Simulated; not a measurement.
Computed with DFT PBE, scalar-relativistic, plane waves, PAW. Cutoff 420 eV, Γ-centred meshes of about 0.25 Å⁻¹ or finer for metals and 0.3 Å⁻¹ for insulators (2π included), Gaussian smearing. No spin polarisation.

Temperature and zero-point effects are left out.

Compare these two cells of SiB₃, each relaxed at this level.

1.

```cif
data_structure
_symmetry_space_group_name_H-M 'R-3:H'
_symmetry_Int_Tables_number 148
_cell_length_a 4.3663
_cell_length_b 4.3663
_cell_length_c 14.8418
_cell_angle_alpha 90.000
_cell_angle_beta 90.000
_cell_angle_gamma 120.000
_cell_volume 245.04
loop_
_atom_site_label
_atom_site_type_symbol
_atom_site_symmetry_multiplicity
_atom_site_Wyckoff_symbol
_atom_site_fract_x
_atom_site_fract_y
_atom_site_fract_z
_atom_site_occupancy
Si1 Si 6 c 0.33333 0.66667 0.28479 1
B1 B 18 f 0.91410 0.37862 0.19157 1
```

2.

```cif
data_structure
_symmetry_space_group_name_H-M 'R3m:H'
_symmetry_Int_Tables_number 160
_cell_length_a 4.9506
_cell_length_b 4.9506
_cell_length_c 15.7272
_cell_angle_alpha 90.000
_cell_angle_beta 90.000
_cell_angle_gamma 120.000
_cell_volume 333.82
loop_
_atom_site_label
_atom_site_type_symbol
_atom_site_symmetry_multiplicity
_atom_site_Wyckoff_symbol
_atom_site_fract_x
_atom_site_fract_y
_atom_site_fract_z
_atom_site_occupancy
Si1 Si 9 b 0.82732 0.17268 0.22005 1
B1 B 9 b 0.88335 0.11665 0.09076 1
B2 B 9 b 0.46189 0.53811 0.32335 1
B3 B 9 b 0.19722 0.80278 0.02550 1
```

Task: Which would you expect to be lower, and how large is the difference?

Result: Cell 1 is lower, by 14 meV/atom. Cell 1 has space group R-3 (No. 148), 10.2 Å³/atom and no gap on its mesh; cell 2 has space group R3m (No. 160), 9.3 Å³/atom and no gap. Counting B atoms around Si (those within 1.25 times the shortest such distance or 1.15 times the sum of covalent radii), cell 1 has Si 3 and cell 2 has Si 4. Cell 1 holds B–B nets (shortest 1.73 Å); cell 2 holds Si–Si units of three or more atoms (shortest 2.39 Å) and B–B nets (shortest 1.73 Å). Even the lower one lies +0.40 eV/atom against the reference forms of the elements (uncorrected), so neither is stable at this level. In cell 1, Si is surrounded by 3 B at 2.13 Å; B has 5 B at 1.73–1.78 Å and 1 Si at 2.13 Å. In cell 2, around Si lie 4 B at 2.09–2.28 Å, 2 Si at 2.39 Å and 2 Si at 2.56 Å; B on its first site is surrounded by 5 B at 1.73–1.80 Å and 1 Si at 2.09 Å; around B on its second site lie 5 B at 1.76–1.91 Å and 2 Si at 2.28 Å; 1 more site not described. Both come from trial cells of a structure search, whose lowest cell (R-3m, 9.2 Å³/atom) lies 99 meV/atom below the lower of the two.

The k mesh leaves some 4 meV/atom of noise in the energy of each metallic cell. No dispersion correction is applied, so the spacing and binding between layers, chains or molecules are poorly described (R-3), and this can change margins and order among such cells. With atoms moved at random, cell 1 came back. Cell 2 had no clear such test and can be a saddle point. Some structure types and database cells were kept out of the candidates from the start, so a known form may be missing.

Cost: 3 of the runs behind this (PBE cell relaxation; inputs of 8 to 16 atoms) took 23 to 64 s of wall time each, on one thread of AMD EPYC 9R45 (Zen 5). Launch command: `dft run input.yaml --threads 1 --pin off --max-ram 2560MiB --backend cpu --events-out ev --progress --plain --runs-dir out`. The hosts were shared, so the times are rough. The program was a development build.
